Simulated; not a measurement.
Trial structure of LiZr3N2, not yet relaxed:

```xyz
6
Lattice="2.9316 0.0000 0.0000 0.0000 2.9316 0.0000 0.0000 0.0000 8.9854" Properties=species:S:1:pos:R:3 pbc="T T T"
Li    0.0000    0.0000    0.0000
Zr    1.4658    1.4658    1.6329
Zr    1.4658    1.4658    4.4927
Zr    1.4658    1.4658    7.3525
N     0.0000    0.0000    3.0486
N     0.0000    0.0000    5.9369
```

These are results of an electronic-structure code, DFT PBE, scalar-relativistic, plane waves, PAW, not measurements. Cutoff 420 eV; k points 6×6×2 on the computed 6-atom cell (Γ-centred); Gaussian smearing, width 0.10 eV; no spin polarisation.

The zero of energy is the elements' standard structures at the same level (N₂ as a molecule); no fitted shifts are applied.

Q: What does a single point on this coarse mesh give?

A: The pressure is 4.1 GPa (the mean over three directions, positive in compression), the largest force is 2.12 eV/Å, and the energy is −0.18 eV/atom against the elements. The shortest distance is 2.51 Å.

Q: How much does it gain on relaxing, and where does it end?

A: Relaxing gains about 0.11 eV/atom (the start's value is from the coarse mesh, so the gain is rough) in 14 ionic steps and ends at −0.29 eV/atom on the finer mesh. The symmetry stays P4/mmm (No. 123). The volume per atom grows by 4.8 %, from 12.9 to 13.5 Å³. The shortest distance goes from 2.51 Å (Zr–N) to 2.39 Å (Zr–N). Conventional cell: a = 3.060 Å, c = 8.644 Å. Li is surrounded by 2 N at 2.66 Å, 8 Zr at 2.71 Å and 4 Li at 3.06 Å; Zr on a site of symmetry 4mm is surrounded by 4 N at 2.39 Å, 1 Zr at 2.68 Å, 4 Li at 2.71 Å, 4 Zr at 3.06 Å and 1 Zr at 3.28 Å; N has 4 Zr at 2.39 Å, 1 Li at 2.66 Å and 4 Zr at 2.73 Å; 1 more site not described.

The last run used a 12×12×6 mesh (in the run's order of axes) for its 6-atom cell and Gaussian smearing of 0.10 eV. The relaxation can't lower the symmetry of the start. Symmetry constrained the relaxation, so the result can be a saddle point. Another cell of LiZr3N2 relaxed alike, in P6/mmm, lies 0.48 eV/atom lower, so this cell isn't the stable form at this level.

Wall-clock times with 6 atoms in the input, where recorded: PBE single point (2 runs), 8.1 to 24 s each; PBE cell relaxation (3 runs), 66 s to 3.5 min each. They ran on one thread of Intel Xeon at 2.5 GHz (Skylake/Cascade Lake). Launch command: `dft run input.yaml --threads 1 --pin off --max-ram 2560MiB --backend cpu --events-out ev --progress --plain --runs-dir out`. The times give a sense of scale, and aren't a controlled comparison. The hosts were shared with other jobs. The program was a development build.
